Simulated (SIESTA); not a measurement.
The system is CuO.

```xyz
4
Lattice="3.4221 0.0000 0.0000 0.0000 3.4221 0.0000 0.0000 0.0000 4.2605" Properties=species:S:1:pos:R:3 pbc="T T T"
Cu    0.0000    1.7110    0.0000
Cu    1.7110    0.0000    2.1302
O     0.0000    0.0000    1.0651
O     0.0000    0.0000    3.1953
```

Measurements of this composition are mostly on another form, of space group No. 15.

- Program: SIESTA 5.4.2
- Task: relaxation of cell and atoms
- Functional: PBE
- Potentials or basis: PseudoDojo 0.4 standard (PBE files)
- Basis: DZP (energy shift 0.003 Ry; two zetas on semicore shells)
- Grid cutoff: 800 Ry
- Energy shift: 0.003 Ry
- k mesh: 6 × 6 × 4
- Occupations: fermi-dirac, width 0.05 eV
- Spin: no spin polarisation

At the start: pressure -1.3 GPa; volume 12.47 Å³/atom.

**Question.** How do energy, volume and symmetry change on relaxing?

**Answer.** Over 10 steps the energy falls by 369.7 meV/atom and the volume is 11.26 Å³/atom (-9.7 %); space group P4_2/mmc (No. 131, to 0.05 Å).

Step by step:
```csv
step,energy change (eV),largest force (eV/Å),pressure (GPa),volume (Å³)
1,0.0000,0.0000,-1.28,49.89
2,-0.0706,0.0000,-1.46,49.84
3,-0.6134,0.0000,-3.02,49.33
4,-1.0476,0.0000,-4.30,48.75
5,-1.3294,0.0000,-5.11,48.04
6,-1.4421,0.0000,-5.64,47.13
7,-1.4502,0.0000,-5.12,46.82
8,-1.4712,0.0000,-2.49,45.69
9,-1.4778,0.0000,-0.31,45.07
10,-1.4788,0.0001,0.01,45.04
```

Final structure:
```yaml
crystal:
  lattice:
    - [2.94180, 0.00000, 0.00000]
    - [0.00000, 2.94180, 0.00000]
    - [0.00000, 0.00000, 5.20426]
  atoms:
    - { symbol: Cu, position: [0.00000, 0.50000, 0.00000] }
    - { symbol: Cu, position: [0.50000, 0.00000, 0.50000] }
    - { symbol: O, position: [0.00000, 0.00000, 0.25000] }
    - { symbol: O, position: [0.00000, 0.00000, 0.75000] }
```

Caveat: the k mesh is coarse (spacing up to 0.37 Å⁻¹), so the values aren't converged; short orbitals over semicore shells can move pressures by several GPa; the basis of atomic orbitals isn't converged, which shifts pressures, moduli and gaps; the run has no spin polarisation.

The PBE cell relaxation behind this (4 atoms in its input) took 4.1 min of wall time on one thread of AMD EPYC 9R45 (Zen 5). The host was shared with other jobs.
